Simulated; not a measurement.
## (110) slab of zincblende AlP, 17.4 Å thick as cut, bare faces

PAW, plane waves, no spin–orbit coupling unless named; atoms relaxed with PBEsol, the curve by HSE06. The curve holds the local part of the PAW potentials, so its shape inside matter depends on the files.

```
Al P
1.0
     2.73500   -2.73500    0.00000
     0.00000    0.00000    5.47000
   -21.49989  -21.49989    0.00000
Al P
10 10
Direct
  0.99977 0.01225 0.72522
  0.99961 0.00750 0.46809
  0.99902 0.93400 0.22859
  0.99963 0.00882 0.59553
  0.99943 0.00792 0.34141
  0.49960 0.50792 0.65785
  0.49939 0.50880 0.40372
  0.49977 0.43395 0.77067
  0.49951 0.50750 0.53115
  0.49922 0.51226 0.27403
  0.99962 0.25535 0.65961
  0.99939 0.25868 0.40464
  0.99977 0.23201 0.79208
  0.99951 0.25761 0.53168
  0.99918 0.26173 0.27759
  0.49963 0.75869 0.59462
  0.49940 0.75535 0.33964
  0.49978 0.76169 0.72167
  0.49961 0.75762 0.46757
  0.49906 0.73204 0.20718
```

Planar mean of the electrostatic potential energy along the normal, from the vacuum level:

| z (Å) | v (eV) |
| --- | --- |
| 0.00 | 0.00 |
| 0.28 | 0.00 |
| 0.70 | 0.00 |
| 0.99 | 0.00 |
| 1.41 | 0.00 |
| 1.69 | 0.00 |
| 1.97 | 0.00 |
| 2.39 | 0.00 |
| 2.67 | 0.00 |
| 3.10 | 0.00 |
| 3.38 | -0.01 |
| 3.66 | -0.01 |
| 4.08 | -0.04 |
| 4.36 | -0.10 |
| 4.65 | -0.22 |
| 5.07 | -0.74 |
| 5.35 | -1.62 |
| 5.77 | -5.07 |
| 6.05 | -8.20 |
| 6.33 | -10.19 |
| 6.76 | -8.93 |
| 7.04 | -7.09 |
| 7.46 | -7.14 |
| 7.74 | -8.48 |
| 8.02 | -10.39 |
| 8.45 | -11.75 |
| 8.73 | -10.53 |
| 9.01 | -7.64 |
| 9.43 | -5.21 |
| 9.71 | -7.19 |
| 10.14 | -10.90 |
| 10.42 | -11.29 |
| 10.70 | -9.87 |
| 11.12 | -6.10 |
| 11.40 | -5.52 |
| 11.82 | -8.93 |
| 12.11 | -10.98 |
| 12.39 | -11.34 |
| 12.81 | -8.52 |
| 13.09 | -5.88 |
| 13.51 | -6.56 |
| 13.80 | -9.37 |
| 14.08 | -11.18 |
| 14.50 | -10.51 |
| 14.78 | -8.05 |
| 15.20 | -5.40 |
| 15.48 | -6.89 |
| 15.77 | -9.62 |
| 16.19 | -11.41 |
| 16.47 | -10.33 |
| 16.75 | -7.72 |
| 17.17 | -5.39 |
| 17.45 | -7.29 |
| 17.88 | -10.93 |
| 18.16 | -11.36 |
| 18.44 | -9.97 |
| 18.86 | -6.11 |
| 19.14 | -5.53 |
| 19.57 | -8.83 |
| 19.85 | -10.90 |
| 20.13 | -11.29 |
| 20.55 | -8.46 |
| 20.83 | -5.73 |
| 21.11 | -5.38 |
| 21.54 | -9.46 |
| 21.82 | -11.47 |
| 22.24 | -11.10 |
| 22.52 | -9.26 |
| 22.80 | -7.61 |
| 23.23 | -6.74 |
| 23.51 | -8.06 |
| 23.93 | -10.35 |
| 24.21 | -9.26 |
| 24.49 | -6.43 |
| 24.92 | -2.25 |
| 25.20 | -1.03 |
| 25.62 | -0.31 |
| 25.90 | -0.14 |
| 26.18 | -0.06 |
| 26.60 | -0.02 |
| 26.89 | -0.01 |
| 27.31 | 0.00 |
| 27.59 | 0.00 |
| 27.87 | 0.00 |
| 28.29 | 0.00 |
| 28.58 | 0.00 |
| 28.86 | 0.00 |
| 29.28 | 0.00 |
| 29.56 | 0.00 |
| 29.98 | 0.00 |
| 30.26 | 0.00 |

Q: How far below the vacuum level do the top filled and the lowest empty level lie, by each functional?

A: PBEsol: 5.72 and 4.61 eV (gap 1.11 eV, a 6×4×1 mesh); HSE06: 6.26 and 4.37 eV (gap 1.89 eV, a 4×3×1 mesh). Either level can be a surface state and not a band edge of the crystal.

Wall times: PBEsol single point (2 atoms), 3.2 s on one NVIDIA GB300 GPU, with 8 threads; PBEsol relaxation (20 atoms), 4.3 s on one NVIDIA GB200 GPU, with 8 threads; HSE06 single point (2 runs, 2 to 20 atoms), 7.6 to 52 s each on one NVIDIA GB200 or GB300 GPU, with 8 threads. They ran on one NVIDIA GB200 or GB300 GPU, with 8 threads of Arm Neoverse V2. The times give a sense of scale, and aren't a controlled comparison. The hosts were shared with other jobs. The program was a development build.
